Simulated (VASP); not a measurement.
# AlGaN2 (P3m1) in VASP: settings compared

Aim: see how the results for AlGaN2 move with the level of theory and the settings. Levels: r2SCAN, PBEsol. Tasks: relaxation of cell and atoms.

Everything below comes from runs of VASP 6.6.1. Logs are shortened: lines on timing, memory, paths and dates and some standing lists are left out, and cuts for length are marked.

### Step 1. The crystal as given

The structure is trigonal, space group P3m1 (No. 156). Conventional cell: a = 3.167 Å, b = 3.167 Å, c = 5.078 Å, α = 90.00°, β = 90.00°, γ = 120.00°. Around Ga (site symmetry 3m) lie 4 N at 1.93 to 1.94 Å. Al (site symmetry 3m) has 4 N at 1.93 to 1.94 Å as nearest neighbours. N (site symmetry 3m) is surrounded by 3 Al at 1.93 Å and 1 Ga at 1.94 Å. N (site symmetry 3m) has 3 Ga at 1.93 Å and 1 Al at 1.94 Å as nearest neighbours.

The cell comes from a database or a generator and needn't be the stable form of this composition.

### Step 2. Relaxation of cell and atoms, r2SCAN

File INCAR:

```
SYSTEM = AlGaN2
PREC     = Accurate       ! precision mode
ENCUT    = 600            ! plane-wave cutoff, eV
EDIFF    = 1E-6           ! SCF threshold, eV
ISMEAR   = 0              ! smearing method
SIGMA    = 0.02           ! smearing width, eV
LREAL    = .FALSE.        ! projectors in reciprocal space
LASPH    = .TRUE.         ! aspherical terms in the spheres
NELM     = 80             ! most SCF steps
ALGO     = Normal         ! electronic algorithm
ISIF     = 3              ! what is computed and relaxed
LWAVE    = .FALSE.        ! write WAVECAR
LCHARG   = .FALSE.        ! write CHGCAR
METAGGA  = R2SCAN         ! meta-GGA
LMIXTAU  = .TRUE.       
IBRION   = 2              ! ionic algorithm
NSW      = 40             ! ionic steps
EDIFFG   = -0.005         ! ionic threshold
```

File KPOINTS:

```
Automatic mesh
0
G
  9 9 5
  0 0 0
```

File POSCAR:

```
AlGaN2
1.0
    3.1668909200      0.0000000000      0.0000000000
   -1.5834454600      2.7426079800      0.0000000000
    0.0000000000      0.0000000000      5.0783767300
Ga Al N
1 1 2
Direct
    0.6666666700      0.3333333300      0.4992870000
    0.3333333300      0.6666666700      0.9992870000
    0.6666666700      0.3333333300      0.8807130000
    0.3333333300      0.6666666700      0.3807130000
```

Potentials or basis: VASP PAW PBE potentials, release 64 (Ga_d, Al, N).

Run with:

```sh
$ cat potpaw_PBE.64/Ga_d/POTCAR potpaw_PBE.64/Al/POTCAR potpaw_PBE.64/N/POTCAR > POTCAR
$ mpirun -np 1 vasp_std > vasp.out
```

OUTCAR:

```text
SYSTEM = AlGaN2
   PREC = Accurate
   ENCUT = 600
   EDIFF = 1E-6
   ISMEAR = 0
   LREAL = .FALSE.
   LASPH = .TRUE.
   NELM = 80
   ISIF = 3
   METAGGA = R2SCAN
   IBRION = 2
   NSW = 40
   EDIFFG = -0.005

 ion  position               nearest neighbor table
   1  0.667  0.333  0.499-   4 1.93   4 1.93   4 1.93   3 1.94   2 3.13   2 3.13   2 3.13   2 3.13
                             2 3.13   2 3.13
   2  0.333  0.667  0.999-   3 1.93   3 1.93   3 1.93   4 1.94   1 3.13   1 3.13   1 3.13   1 3.13
                             1 3.13   1 3.13
   3  0.667  0.333  0.881-   2 1.93   2 1.93   2 1.93   1 1.94
   4  0.333  0.667  0.381-   1 1.93   1 1.93   1 1.93   2 1.94

  LATTYP: Found a hexagonal cell.
 ALAT       =     3.1668909200
 C/A-ratio  =     1.6035843540

  Lattice vectors:

 A1 = (   3.1668909200,   0.0000000000,   0.0000000000)
 A2 = (  -1.5834454600,   2.7426079800,   0.0000000000)
 A3 = (   0.0000000000,   0.0000000000,   5.0783767300)

Analysis of symmetry for initial positions (statically):
=====================================================================
 Subroutine PRICEL returns:
 Original cell was already a primitive cell.

 Routine SETGRP: Setting up the symmetry group for a
 hexagonal supercell.

 Subroutine GETGRP returns: Found  6 space group operations
 (whereof  6 operations were pure point group operations)
 out of a pool of 24 trial point group operations.

The static configuration has the point symmetry C_3v.

Analysis of symmetry for dynamics (positions and initial velocities):
=====================================================================
 Subroutine PRICEL returns:
 Original cell was already a primitive cell.

 Routine SETGRP: Setting up the symmetry group for a
 hexagonal supercell.

 Subroutine GETGRP returns: Found  6 space group operations
 (whereof  6 operations were pure point group operations)
 out of a pool of 24 trial point group operations.

The dynamic configuration has the point symmetry C_3v.

 Subroutine INISYM returns: Found  6 space group operations
 (whereof  6 operations are pure point group operations),
 and found     1 'primitive' translations

----------------------------------------------------------------------------------------
[... 120 lines left out ...]
  Thomas-Fermi vector in A             =   2.498235
   LORBIT       =      0    0 simple, 1 ext, 2 COOP (PROOUT), +10 PAW based schemes
   METAGGA = R2SCAN    functional components
   LHFCALC =     F    Hartree Fock is set to
   AEXX    =    0.0000 exact exchange contribution
   IVDW    =     0    specifies the selected vdW correction
   LEPSILON=     F    determine dielectric tensor
   LRPA    =     F    only Hartree local field effects (RPA)
 conjugate gradient relaxation of ions
 non-spin polarized calculation
 Gauss-broadening in eV      SIGMA  =   0.02
  energy-cutoff  :      600.00
  volume of cell :       44.11
 maximum number of plane-waves:      1496
 NGX is ok and might be reduce to    28
   NGX = 13   NGY = 13   NGZ = 21

--------------------------------------- Ionic step        1  -------------------------------------------

 number of electron      25.9999999 magnetization

 Free energy of the ion-electron system (eV)
  ---------------------------------------------------
  ext. energy  EPLUGINS =         0.00000000
  ---------------------------------------------------
  free energy    TOTEN  =       -41.05317218 eV

  energy without entropy =      -41.05317218  energy(sigma->0) =      -41.05317218

------------------------ aborting loop because EDIFF is reached ----------------------------------------

  FORCE on cell =-STRESS in cart. coord.  units (eV):
  Direction    XX          YY          ZZ          XY          YZ          ZX
  --------------------------------------------------------------------------------------
  -------------------------------------------------------------------------------------
  Total       -0.6663396     -0.6663396     -0.0910188      0.0000000      0.0000000      0.0000000
  in kB      -24.2038495    -24.2038494     -3.3061309      0.0000000      0.0000000      0.0000000
  external PRESSURE =     -17.2379433 kB  Pullay stress =       0.0000000 kB
[... 95 lines left out ...]
  FREE ENERGIE OF THE ION-ELECTRON SYSTEM (eV)
  ---------------------------------------------------
  free  energy   TOTEN  =       -41.1035510825 eV

  energy  without entropy=      -41.1035510825  energy(sigma->0) =      -41.10355108

[... ionic steps 4 to 9 ...]

--------------------------------------- Ionic step       10  -------------------------------------------

 number of electron      25.9999998 magnetization

------------------------ aborting loop because EDIFF is reached ----------------------------------------
[... 71 lines left out ...]
--------------------------------------- Ionic step       12  -------------------------------------------

 number of electron      25.9999998 magnetization

 Free energy of the ion-electron system (eV)
  ---------------------------------------------------
  ext. energy  EPLUGINS =         0.00000000
  ---------------------------------------------------
  free energy    TOTEN  =       -41.10517003 eV

  energy without entropy =      -41.10517003  energy(sigma->0) =      -41.10517003

 E-fermi :   5.6253     XC(G=0): -12.0536

 val. band max:        5.5316299393   @ k =   0.0000   0.0000   0.0000
 cond. band min:       8.9082833070   @ k =   0.0000   0.0000   0.0000
 fundamental gap:      3.3766533676
 Fermi energy:         5.6252510276

 k-point     1 :       0.0000    0.0000    0.0000
  band No.  band energies     occupation
      1     -10.9367      2.00000
      2      -9.5504      2.00000
      3      -7.9806      2.00000
      4      -7.9806      2.00000
      5      -7.6810      2.00000
      6      -7.6810      2.00000
[... 457 lines left out ...]
      4      -7.7884      2.00000
      5      -7.7228      2.00000
      6      -7.6255      2.00000
[... 9 lines left out ...]
     16      13.7731      0.00000
     17      15.2986      0.00000

 [... further k-points ...]

------------------------ aborting loop because EDIFF is reached ----------------------------------------

  FORCE on cell =-STRESS in cart. coord.  units (eV):
  Direction    XX          YY          ZZ          XY          YZ          ZX
  --------------------------------------------------------------------------------------
  -------------------------------------------------------------------------------------
  Total       -0.0059679     -0.0059679     -0.0071798      0.0000000     -0.0000000      0.0000000
  in kB       -0.2189513     -0.2189513     -0.2634128      0.0000000     -0.0000000      0.0000000
  external PRESSURE =      -0.2337718 kB  Pullay stress =       0.0000000 kB
[... 19 lines left out ...]
  FREE ENERGIE OF THE ION-ELECTRON SYSTEM (eV)
  ---------------------------------------------------
  free  energy   TOTEN  =       -41.1051700308 eV

  energy  without entropy=      -41.1051700308  energy(sigma->0) =      -41.10517003

 reached required accuracy - stopping structural energy minimisation
```

OSZICAR:

```text
N       E                     dE             d eps       ncg     rms          rms(c)
DAV:   1     0.183716714842E+03    0.18372E+03   -0.14913E+04  1708   0.259E+03
DAV:   2    -0.289260482834E+02   -0.21264E+03   -0.20559E+03  2021   0.478E+02
DAV:   3    -0.497689009785E+02   -0.20843E+02   -0.20574E+02  2041   0.137E+02
[... 116 lines left out ...]
DAV:   3    -0.411051696357E+02   -0.44097E-06   -0.77615E-07  1246   0.111E-02
  11 F= -.41105170E+02 E0= -.41105170E+02  d E =-.272259E-05
       N       E                     dE             d eps       ncg     rms          rms(c)
DAV:   1    -0.411051691693E+02    0.25461E-07   -0.29752E-05  1774   0.492E-02    0.921E-04
DAV:   2    -0.411051700308E+02   -0.86151E-06   -0.69253E-07   898   0.914E-03
  12 F= -.41105170E+02 E0= -.41105170E+02  d E =-.311767E-05
```

CONTCAR:

```text
AlGaN2
   1.00000000000000
     3.1451339181063940   -0.0000000000000000   -0.0000000000000000
    -1.5725669590531970    2.7237658638093492   -0.0000000000000000
     0.0000000000000000    0.0000000000000000    5.0977156488582320
  Ga              Al              N
     1     1     2
Direct
     0.6666666699999979    0.3333333300000021    0.5018782071143185
     0.3333333300000021    0.6666666699999979    0.9998048848871062
     0.6666666699999979    0.3333333300000021    0.8874042220289803
     0.3333333300000021    0.6666666699999979    0.3709126859696004

  0.00000000E+00  0.00000000E+00  0.00000000E+00
  0.00000000E+00  0.00000000E+00  0.00000000E+00
  0.00000000E+00  0.00000000E+00  0.00000000E+00
  0.00000000E+00  0.00000000E+00  0.00000000E+00
```

Run time: 9.7 min. Hardware: 1 thread of Intel Xeon 6975P-C (Granite Rapids), shared host; peak memory 0.23 GiB.

Results:

```
Free energy                            : -41.1052 eV
Relaxed volume                         : 10.92 Å³/atom
Relaxed cell                           : a = 3.145 Å, b = 3.145 Å, c = 5.098 Å, α = 90.00°, β = 90.00°, γ = 120.00°
Space group after relaxing (to 0.05 Å) : P3m1 (No. 156)
Energy gained by relaxing              : 13.0 meV/atom
Ionic steps                            : 12
Pressure after relaxing                : 0.0 GPa
Largest force after relaxing           : 0.004 eV/Å
Band gap on the k mesh                 : 3.38 eV, direct
```

Forces on the atoms (eV/Å):
```
Ga   0.000  0.000  0.004
Al   0.000  0.000  0.001
N    0.000  0.000 -0.004
N    0.000  0.000 -0.001
```

The path:
```csv
step,energy change (eV),largest force (eV/Å),pressure (GPa),volume (Å³)
1,0.0000,1.1457,-1.72,44.11
2,-0.0472,0.3183,1.48,43.35
3,-0.0504,0.1102,0.77,43.50
4,-0.0515,0.0532,-0.63,43.80
5,-0.0516,0.0560,-0.33,43.74
6,-0.0520,0.0133,-0.03,43.67
7,-0.0520,0.0110,0.00,43.67
8,-0.0520,0.0115,0.00,43.67
9,-0.0520,0.0122,-0.01,43.67
10,-0.0520,0.0118,0.00,43.67
11,-0.0520,0.0062,0.00,43.67
12,-0.0520,0.0042,-0.02,43.67
```

Final structure:
```
Ga Al N
1.0
     3.14513    0.00000    0.00000
    -1.57257    2.72377    0.00000
     0.00000    0.00000    5.09772
Ga Al N
1 1 2
Direct
  0.66667 0.33333 0.50188
  0.33333 0.66667 0.99980
  0.66667 0.33333 0.88740
  0.33333 0.66667 0.37091
```

Levels at points of the mesh, in eV from the valence-band top:
```tsv
k point	band 11	band 12	band 13	band 14	band 15	band 16
(0.00, 0.00, 0.00)	-0.14	0.00	0.00	3.38	6.24	10.52
```

Caveat: the PAW data sets were made with another functional, which shifts forces and pressure a little. r2SCAN opens gaps a little over a GGA but as a rule still falls short of measured ones.

(Continued in part 2 of 2.)
